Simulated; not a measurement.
## CdSO₄: reading a single point

```xyz
12
Lattice="4.7039 0.0000 0.0000 0.0000 4.7393 0.0000 0.0000 0.0000 6.4694" Properties=species:S:1:pos:R:3 pbc="T T T"
O     3.2927    0.2938    0.0000
O     1.4112    2.6635    3.2347
O     1.7075    3.2322    0.0000
O     2.9964    0.8625    3.2347
O     3.8196    3.1042    1.2292
O     3.8196    3.1042    5.2402
O     0.8843    0.7346    4.4639
O     0.8843    0.7346    2.0055
Cd    0.8091    1.1848    0.0000
Cd    3.8948    3.5545    3.2347
S     3.1704    3.5545    0.0000
S     1.5335    1.1848    3.2347
```

Level: r2SCAN, no spin polarisation; 500 eV; 6×6×4 Γ-centred mesh; fermi-dirac occupations (width 0.0264 eV); the program, fixed geometry.

Q: What is the band gap?

A: The gap is 4.12 eV, indirect (the least direct gap found is 4.28 eV).

Q: Is it stable against the elements?

A: -1.45 eV an atom against the elements' usual phases (free molecules for gases, crystals otherwise, with no correction for O₂ or N₂), so it is bound against them; other compounds may still compete. Relaxing would lower it.

Q: What is the character of the valence top and the conduction bottom?

A: Within 0.7 eV of the edges, the states project mainly on O p (95 %) below the gap and on Cd s (63 %) and O s (20 %) above it.

Q: What does the stress say?

A: The pressure is 5.5 GPa (compression positive), so with the atoms held at these fractions the cell would first expand; the forces are large, so a full relaxation may end otherwise. The principal stresses -2.1, 5.9, 12.7 GPa differ, so its shape would change too.

Q: Where is the largest force?

A: The largest is on S11 (and as large on other atoms): 3.32 eV/Å, components (-2.06, 2.60, 0.00). It makes 121° with the line to a nearest neighbour, O5 at 1.46 Å.

Origin: a known structure type with other elements, at an estimated volume, so it need not be a known compound. Caveats: atoms or cell far from equilibrium.

The run behind this (12 atoms in its input) took 90 s on one thread (processor not recorded). The program was a development build.
